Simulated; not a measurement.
BP in the wurtzite structure was relaxed with 5 functionals, cell and atoms free, the symmetry of the start kept (meshes: PBE 12×12×4, r2SCAN 12×12×4, PBEsol 12×12×4, LDA 12×12×4, HSE06 6×6×4). No spin polarisation. The prototype was imposed, so other structures may be more stable.

The r2SCAN result:
Space group P6_3mc (No. 186). a = 3.191 Å, b = 3.191 Å, c = 5.295 Å, α = 90.00°, β = 90.00°, γ = 120.00°

| atom | site | symmetry | x | y | z |
| --- | --- | --- | --- | --- | --- |
| B | 2b | 3m. | 0.3333 | 0.6667 | 0.0004 |
| P | 2b | 3m. | 0.3333 | 0.6667 | 0.3746 |

It is hexagonal, P6_3mc (No. 186); conventional cell a = 3.191 Å, c = 5.295 Å, 11.67 Å³ an atom. Around B lie 4 P at 1.96–1.98 Å; around P lie 4 B at 1.96–1.98 Å.

(1) How does the cell change with PBEsol?

(2) How does the cell change with HSE06?

(3) Held at the r2SCAN cell, what mean stress do LDA and PBE find, and does its sign point to their own minimum?

Answers

(1) a = 3.180 Å, c = 5.274 Å; the volume differs by -1.1 % from r2SCAN's. B has 4 P at 1.95–1.97 Å; P has 4 B at 1.95–1.97 Å.

(2) a = 3.184 Å, c = 5.276 Å; the volume differs by -0.8 % from r2SCAN's. B is surrounded by 4 P at 1.95–1.98 Å; P is surrounded by 4 B at 1.95–1.98 Å.

(3) Yes. LDA -5.12 GPa, and its relaxed volume is -3.0 % from r2SCAN's; PBE +1.23 GPa, and its relaxed volume is +0.8 % from r2SCAN's. Compression counts positive, so a positive stress asks for a larger cell.

Wall times with 4 atoms in the input: LDA single point, 1.8 s; PBE band structure, 2.4 s; PBEsol relaxation, 4.3 s; LDA relaxation, 5.1 s; PBE relaxation, 7.2 s; r2SCAN relaxation, 8 s; HSE06 relaxation, 43 s. They ran on 2 threads (processor not recorded). Launch command: `dft run input.yaml --threads 2 --pin off --max-ram 2211MiB --backend cpu --events-out ev --progress --plain --runs-dir out`. This isn't a like-for-like benchmark. The program was a development build.
